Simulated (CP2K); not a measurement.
Runs of CP2K 2026.2 on TiAs. It takes space group Cmmm (No. 65, orthorhombic). Conventional cell: a = 3.654 Å, b = 4.856 Å, c = 3.542 Å, α = 90.00°, β = 90.00°, γ = 90.00°. Around Ti (site symmetry mmm) lie 4 As at 2.54 Å. Around As (site symmetry mmm) lie 4 Ti at 2.54 Å. The cell was built by a generator and needn't be a form met in nature.

```csv
level,potentials or basis,U,k mesh,EPS_DEFAULT,NGRIDS,PLUS_U_METHOD,gap on the mesh (eV),pressure (GPa)
LDA+U,"GTH_POTENTIALS Ti GTH-PADE-q12, As GTH-PADE-q5; DZVP-MOLOPT-SR-GTH basis",Ti d U = 2.0 eV,7 × 7 × 6,1.0E-9,5,MULLIKEN,none,-
LDA,"GTH_POTENTIALS Ti GTH-PADE-q12, As GTH-PADE-q5; DZVP-MOLOPT-SR-GTH basis",-,7 × 7 × 6,1.0E-9,5,-,none,-2.4
LDA+U,"GTH_POTENTIALS Ti GTH-PADE-q12, As GTH-PADE-q5; DZVP-MOLOPT-SR-GTH basis",Ti d U = 4.0 eV,7 × 7 × 6,1.0E-9,5,MULLIKEN,none,-
PBE,"POTENTIAL_UZH Ti GTH-PBE-q12, As GTH-PBE-q5; TZVP-MOLOPT-PBE-GTH basis",-,9 × 9 × 8,1.0E-10,4,-,none,(a)
```

Alike in all rows: task single point; no spin polarisation; cell as given; smearing fermi-dirac 0.05 eV.

Question: Fill in the values left out.

Answer: (a) 7.3.

Caveats: the basis of atomic orbitals isn't converged, which shifts pressures, moduli and gaps; this program's U acts on Mulliken populations of all basis functions of the shell, so it isn't the U of plane-wave codes (some runs); energies scatter by some meV and the pressure isn't listed (some runs); U without spin polarisation on a metal has little footing (some runs); the U is typed as a test and isn't derived for this compound (some runs).

A k mesh can miss the band edges, and the runs leave out spin-orbit coupling on As.

A gap of «none» marks a metal or a gap under the smearing width.

Not every run made on this cell is shown here.

Wall-clock times with 2 atoms in the input: LDA single point, 24 s; LDA+U single point (2 runs), 27 to 30 s each; PBE single point, 59 s. They ran on one thread of Arm Neoverse V2. Launch command: `OMP_NUM_THREADS=1 cp2k.psmp -i tias_scf.inp -o tias_scf.out`. Each time covers all that its run computed. The hosts were shared with other jobs, which can slow a run.
